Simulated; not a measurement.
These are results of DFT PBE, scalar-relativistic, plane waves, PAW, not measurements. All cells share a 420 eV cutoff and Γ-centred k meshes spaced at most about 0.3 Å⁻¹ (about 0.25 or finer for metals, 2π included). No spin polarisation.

All energies are static (0 K, no zero-point motion).

Compare these two cells of Y3B2, each relaxed at this level.

1.

```
CELL_PARAMETERS angstrom
1.83624 1.06016 9.86479
-1.83624 1.06016 9.86479
0.00000 -2.12031 9.86479
ATOMIC_POSITIONS crystal
Y 0.00000 0.00000 0.00000
Y 0.22838 0.22838 0.22838
Y 0.77162 0.77162 0.77162
B 0.39121 0.39121 0.39121
B 0.60879 0.60879 0.60879
```

2.

```
CELL_PARAMETERS angstrom
3.24287 1.87227 6.19795
-3.24287 1.87227 6.19795
0.00000 -3.74455 6.19795
ATOMIC_POSITIONS crystal
Y 0.05826 0.44174 0.75000
Y 0.75000 0.05826 0.44174
Y 0.44174 0.75000 0.05826
Y 0.94174 0.55826 0.25000
Y 0.25000 0.94174 0.55826
Y 0.55826 0.25000 0.94174
B 0.84722 0.84722 0.84722
B 0.65278 0.65278 0.65278
B 0.15278 0.15278 0.15278
B 0.34722 0.34722 0.34722
```

Question: Which is lower in energy, and by how much?

Answer: Cell 2 is lower, by 104 meV/atom. Cell 1 has the anti-tetradymite type, space group R-3m (No. 166), 23.0 Å³/atom and no gap on its mesh; cell 2 has the anti-corundum type, space group R-3c (No. 167), 22.6 Å³/atom and no gap. Counting B atoms around Y (those within 1.25 times the shortest such distance or 1.15 times the sum of covalent radii; a slash parts the counts of unlike sites), cell 1 has Y 3/6 and cell 2 has Y 4. In cell 1, around Y on a site of symmetry -3m lie 6 B at 2.73 Å; Y on a site of symmetry 3m is surrounded by 3 B at 2.54 Å; B is surrounded by 3 Y at 2.54 Å and 3 Y at 2.73 Å. In cell 2, around Y lie 4 B at 2.59–2.70 Å; around B lie 6 Y at 2.59–2.70 Å. Both come from invented guesses.

Cells relaxed within their symmetry can be saddle points.
